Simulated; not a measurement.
## Equation of state of copper, fcc

All numbers below come from an electronic-structure code, DFT, r2SCAN, plane waves (500 eV) with PAW, scalar-relativistic. (PAW data from PBE, frozen cores regenerated.)

The cell is scaled uniformly from the relaxed one, with fractional coordinates and shape fixed. Energies are extrapolated to zero smearing, pressures are those at the given smearing. Magnetic state: spin not included.

```csv
V (Å³/atom),E − E₀ (meV/atom),P (GPa)
10.063,108.5,28.83
10.520,44.1,16.85
10.977,10.2,7.45
11.435,0.0,0.06
11.892,8.5,-5.73
12.350,31.7,-10.26
12.807,66.4,-13.79
```

(1) Fit a third-order Birch-Murnaghan equation.

## Answers

(1) V₀ = 11.44 Å³/atom, B₀ = 163 GPa, B₀′ = 5.1.

Time and hardware: 7 timed runs behind this (r2SCAN equation of state) needed 9.5 to 13 s of wall time each (median 11 s), on one thread (processor not recorded). The program was a development build.
